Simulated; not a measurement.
An input:

```yaml
crystal:
  lattice:
    - [-2.5407104621, 2.5407104621, 1.3872279123]
    - [2.5407104621, -2.5407104621, 1.3872279123]
    - [2.5407104621, 2.5407104621, -1.3872279123]
  atoms:
    - { symbol: Ag, position: [0.0, 0.0, 0.0] }
    - { symbol: Ag, position: [0.75, 0.25, 0.5] }
hamiltonian:
  xc: lda
  pseudopotentials:
    kind: paw
    paw:
      Ag: "pseudopotentials/Ag.paw"
basis:
  ecutwfc: 420
  fft_grid_basis: typed
kpoints:
  mp_grid: { grid: [13, 13, 9], shift: [0, 0, 0] }
magnetization:
  spin_polarized: false
scf:
  occupations: { method: fermi_dirac, width: 0.1 }
relax:
  max_steps: 60
  f_tol: 0.01
  cell: {}
```

Output

```
Warning: the record states the generating functional pbe (its physics header spells it `PBE`), which answers neither for hamiltonian.xc's functional nor for the lda family's — results may be inconsistent (PPs are generated against a specific XC)
Warning: crystal.symmetry: narrowed to the stabiliser of the k-point mesh — unitary ops 16 → 4; excluded 12 operations that carry a point of the 13×13×9 mesh (shift [0, 0, 0]) off the mesh (the run samples exactly the mesh kpoints.mp_grid names, as under crystal.symmetry.detect: false, and its converged state has the mesh's symmetry, not the crystal's; ε∞, the Born charges and the force constants of a linear response (`dielectric:` by the response, `phonons.method: dfpt`) are averaged over those of the crystal's operations that the state keeps within a tolerance, where `mesh_tensors`, `unaveraged_element` or `gamma_mean_max_change_ev_ang2` stands beside them; a row that `dielectric.field_direction` solves alone is averaged likewise, with nothing beside; a Γ-centred mesh of equal divisions is mapped onto itself by every operation and keeps the whole group, as does a half-shifted one under kpoints.further_shifts: images)
Engine: dft, x86_64-unknown-linux-gnu
Pseudopotentials: kind: paw
Pseudopotential: Ag, paw, valence charge 19, recommended cutoff 420 eV (normal) 
Functional definition: SPW92
  exchange = slater_x
  correlation = pw_c
Crystal: 2 atoms, lattice volume = 35.819 Å³
Basis set: ecut = 420 eV, 725 PW (Γ)
Bands: 23, of which v1, the nominal top of the filled ones, is band 19 counted from 1 (18 counted from 0)
Symmetry: 4 space group operations
k-points: 413 of 1521
Non-local potential: Ag, projectors of the file, l = 0: 3, l = 1: 2, l = 2: 2, l = 3: 1
PAW form: soft (Blöchl's): semilocal exchange-correlation on the pseudo side does not see the compensation charge
PAW frozen core: Ag, regenerated for the run's functional, and the local potential with it (the file was generated under x = pbe(κ = 0.804, μ = 0.2195149727645171), c = pbe(β = 0.06672455060314922))
PAW one-centre angular grid: Ag, 590 points (default); XC on 64 Gauss nodes
Initial density: superposition of atomic densities (neutral atoms: chi_scale 0, normalization atom), corrected by the library's trained network
Initial wavefunctions: pseudopotential atomic-orbital guess
Functional: x = slater, c = lda
SCF iter   1: F=—  HF=-14915.710332 eV  |F-HF|=—  |Δ(HF+E_count)|=         —  Δρ=1.49e-2  dr2=6.77e-2  ethr=1.77e-3  ⟨swp⟩=4.7  Hψ=35094  notcnv=0
SCF iter   2: F=—  HF=-14915.692191 eV  |F-HF|=—  |Δ(HF+E_count)|=   1.81e-2  Δρ=4.54e-3  dr2=4.70e-3  ethr=1.78e-4  ⟨swp⟩=2.9  Hψ=18688  notcnv=0  defer=1
SCF iter   3: F=—  HF=-14915.690727 eV  |F-HF|=—  |Δ(HF+E_count)|=   1.46e-3  Δρ=1.76e-3  dr2=4.05e-4  ethr=1.24e-5  ⟨swp⟩=2.3  Hψ=12560  notcnv=0  defer=1
SCF iter   4: F=—  HF=-14915.690627 eV  |F-HF|=—  |Δ(HF+E_count)|=   9.93e-5  Δρ=1.85e-4  dr2=6.05e-6  ethr=1.06e-6  ⟨swp⟩=2.9  Hψ=19120  notcnv=0  defer=1
SCF iter   5: F=—  HF=-14915.690636 eV  |F-HF|=—  |Δ(HF+E_count)|=   8.59e-6  Δρ=2.97e-5  dr2=3.97e-7  ethr=1.59e-8  ⟨swp⟩=2.5  Hψ=16885  notcnv=0  defer=1
SCF iter   6: F=-14915.690636 eV  HF=-14915.690636 eV  |F-HF|=2.10e-9  |Δ(HF+E_count)|=   8.61e-8  Δρ=6.15e-6  dr2=1.43e-8  ethr=2.63e-10  ⟨swp⟩=4.0  Hψ=31289  notcnv=0
SCF 1 converged in 6 iterations: F = -14915.690636 eV  dr2 = 1.43e-8
relax step   1: F+E_penalty+E_count = -14915.69063574 eV  Δ(F+E_penalty+E_count) = +0.000e0 eV  max|allowed force component| = 5.165e-5 eV/Å  Δτ_max = 0.0000 Å  P = -1.510 GPa  Ω = 35.819 Å³  (6 SCF iters, dr2 threshold 1.00e-7 eV, accepted)
Crystal: 2 atoms, lattice volume = 34.767 Å³
...
SCF 29 converged in 3 iterations: F = -14916.312277 eV  dr2 = 3.98e-8
relax step  29: F+E_penalty+E_count = -14916.31227683 eV  Δ(F+E_penalty+E_count) = -1.777e-5 eV  max|allowed force component| = 5.000e-4 eV/Å  Δτ_max = 0.0010 Å  P = -0.006 GPa  Ω = 32.040 Å³  energy of the carried Pulay correction = -1.082e-5 eV  (3 SCF iters, dr2 threshold 4.45e-8 eV, accepted)
iter 1 solved again at ethr=6.11e-10 eV; its pass at ethr=3.10e-3 eV (dr2=2.32e-7 eV) is discarded
SCF iter   1: F=—  HF=-14916.312285 eV  |F-HF|=—  |Δ(HF+E_count)|=         —  Δρ=1.86e-5  dr2=4.43e-8  ethr=6.11e-10  ⟨swp⟩=4.1  Hψ=67610  notcnv=0
SCF iter   2: F=—  HF=-14916.312285 eV  |F-HF|=—  |Δ(HF+E_count)|=   6.66e-9  Δρ=9.78e-6  dr2=1.18e-8  ethr=1.17e-10  ⟨swp⟩=2.1  Hψ=13965  notcnv=0
SCF iter   3: F=—  HF=-14916.312285 eV  |F-HF|=—  |Δ(HF+E_count)|=   3.63e-9  Δρ=2.35e-6  dr2=1.24e-9  ethr=3.11e-11  ⟨swp⟩=2.0  Hψ=13830  notcnv=0
SCF iter   4: F=—  HF=-14916.312285 eV  |F-HF|=—  |Δ(HF+E_count)|=  1.20e-10  Δρ=5.67e-7  dr2=3.63e-11  ethr=3.27e-12  ⟨swp⟩=2.5  Hψ=14013  notcnv=0
SCF iter   5: F=-14916.312285 eV  HF=-14916.312285 eV  |F-HF|=3.64e-12  |Δ(HF+E_count)|=  1.64e-11  Δρ=6.02e-8  dr2=1.03e-12  ethr=1.00e-12  ⟨swp⟩=4.7  Hψ=35034  notcnv=0
SCF 30 converged in 5 iterations: F = -14916.312285 eV  dr2 = 1.03e-12
relax step  30: F+E_penalty+E_count = -14916.31228497 eV  Δ(F+E_penalty+E_count) = -8.133e-6 eV  max|allowed force component| = 4.549e-4 eV/Å  Δτ_max = 0.0000 Å  P = -0.007 GPa  Ω = 32.040 Å³  stress off target by 1.08e-2 GPa  SCF on the basis re-selected at this cell (its energy is not comparable with the rows above)  (5 SCF iters)
basis re-selected at this cell: Δ(F+E_penalty+E_count) = -8.133e-6 eV, ΔP = -0.001 GPa vs the last step (what re-selecting the basis moved, of the pressure what is left beyond the Pulay correction that the steps carried, after the strain that the cell walked since its last selection, with what the two solves' SCF thresholds leave and, on support functions, any second-order correction that the steps lacked; it is no measure of the basis error at this ecutwfc). This SCF's stress stands 1.08e-2 GPa from its target on what of the cell is left free (relax.cell.stress_tol is 5.00e-2 GPa) and its largest allowed force component is 4.55e-4 eV/Å (relax.f_tol is 1.00e-2 eV/Å): within both
SCF converged after 5 iterations
Free energy (F): -14916.312285 eV
Harris-Foulkes:  -14916.312285 eV  (|F-HF|=3.64e-12)
Internal energy: -14916.301033 eV  (E = F + TS)
E sigma→0 (E₀):  -14916.306659 eV
Entropy (-TS):   -0.011252 eV (-5.626 meV/atom)
Fermi energy:    18.448613 eV
--- Per-component energies (eV) ---
  E_band       = -431.879879
  E_kinetic    = 1056.706553
  E_local      = -4200.759235  (includes V_loc(G=0)·N_el)
  E_nonlocal   = 172.369106
  E_hartree    = 1918.131735
  E_xc         = -368.659617
  E_vxc        = -470.908575  (∫ρ·V_xc dr)
  E_paw        = -7540.093829  (= ΣΔE_a)
  E_vpaw       = -825.551656  (= ΣTr[D̂ρ^β])
  E_aug_tail   = 0.000488  (compensation charges beyond the density's cutoff)
  E_ewald      = -5955.445849
  E_core_change = 1.449615  (= ΣΔE_core)
  E_smearing   = -0.011252  (= −TS)
  E_closure    = 0.000000  (closes the sum)
  Σ components = -14916.312285   (vs F -14916.312285, Δ=0.00e0)
--- Forces (eV/Å), atoms counted from 1 ---
  atom   1  Ag    -0.00045489     0.00045489     0.00000000
  atom   2  Ag     0.00045489    -0.00045489     0.00000000
  max |Σ_I F_I| component: 0.00e0 eV/Å
--- Stress (GPa, compression-positive) ---
       -0.007699       0.001363       0.003013
        0.001363      -0.007699       0.003013
        0.003013       0.003013      -0.006745
  P = ⅓ Tr σ = -0.0074 GPa (-0.074 kbar)
--- Relaxed structure (27 steps of the walk, 25 accepted, 3 SCFs on fresh bases) ---
  F+E_penalty+E_count = -14916.31228497 eV   max|allowed force component| = 4.549e-4 eV/Å   (the final SCF, on the basis selected at the relaxed cell)
  cell:  # Å, volume = 32.0403 Å³
    - [-1.5579871641432341, 1.8901412976997, 1.3877850796772866]
    - [1.8901412976997, -1.5579871641432341, 1.3877850796772866]
    - [3.2545364476645835, 3.2545364476645835, -0.7794441757248209]
  atoms:
    - { symbol: Ag, position: [0.041586237676007935, -0.041586237676007935, 0.0] }
    - { symbol: Ag, position: [0.7084137623239921, 0.2915862376760079, 0.5] }
```

Timing: the run behind this (2 atoms in its input) took 78 s (wall time) on 2 threads (processor not recorded). The program was a development build.
